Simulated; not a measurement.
A relaxed cell of AlB₅Sb₆ is given with its symmetry left out. The cell was found from a structure generator's guess, not taken from experiment.

Theory: DFT PBE, scalar-relativistic, plane waves, PAW. Cutoff 420 eV, Γ-centred mesh, Gaussian smearing, no spin polarisation.

```
CELL_PARAMETERS angstrom
6.63252 0.00000 0.00000
-3.31626 5.74393 0.00000
0.00000 0.00000 6.31325
ATOMIC_POSITIONS crystal
Al 0.00000 0.00000 0.00155
B 0.00000 0.34413 0.50038
B 0.65587 0.65587 0.50038
B 0.34413 0.00000 0.50038
B 0.66667 0.33333 0.99945
B 0.33333 0.66667 0.99945
Sb 0.00000 0.37050 0.86626
Sb 0.62950 0.62950 0.86626
Sb 0.37050 0.00000 0.86626
Sb 0.66667 0.33333 0.36746
Sb 0.33333 0.66667 0.36746
Sb 0.00000 0.00000 0.41530
```

Energies over the elements count from the elements' standard structures at the same level, with no fitted energy shifts.

Task: Find its symmetry and describe it.

Result: P31m (No. 157), with Al and B ordered on wurtzite sites. Conventional cell: a = 6.633 Å, c = 6.313 Å. Al has 4 Sb at 2.60–2.61 Å; B on a site of symmetry m has 4 Sb at 2.32–2.34 Å; B on a site of symmetry 3 is surrounded by 4 Sb at 2.26–2.32 Å; Sb on a site of symmetry m is surrounded by 3 B at 2.26–2.32 Å and 1 Al at 2.60 Å; 2 more sites not described.

Task: How far does it lie from the elements in energy?

Result: +0.363 eV/atom. A positive value: parting into the elements would lower its energy.

Task: Is it a metal?

Result: No, the gap on the 6×6×4 mesh is 0.60 eV.

The last run used a 6×6×4 mesh (in the run's order of axes) for its 12-atom cell and Gaussian smearing of 0.02 eV. These runs have no spin–orbit coupling, which can matter for Sb. Kohn–Sham gaps at this level usually fall short of measured ones. The missing spin–orbit coupling can work the other way here. Symmetry constrained the relaxation, so the result can be a saddle point.

Wall times with 12 atoms in the input, where recorded: PBE single point, 22 s; PBE cell relaxation (2 runs), 2.3 to 4.1 min each. They ran on one thread of Intel Xeon at 2.5 GHz (Skylake/Cascade Lake). Launch command: `dft run input.yaml --threads 1 --pin off --max-ram 2560MiB --backend cpu --events-out ev --progress --plain --runs-dir out`. This isn't a like-for-like benchmark. The hosts were shared, and the program was a development build.
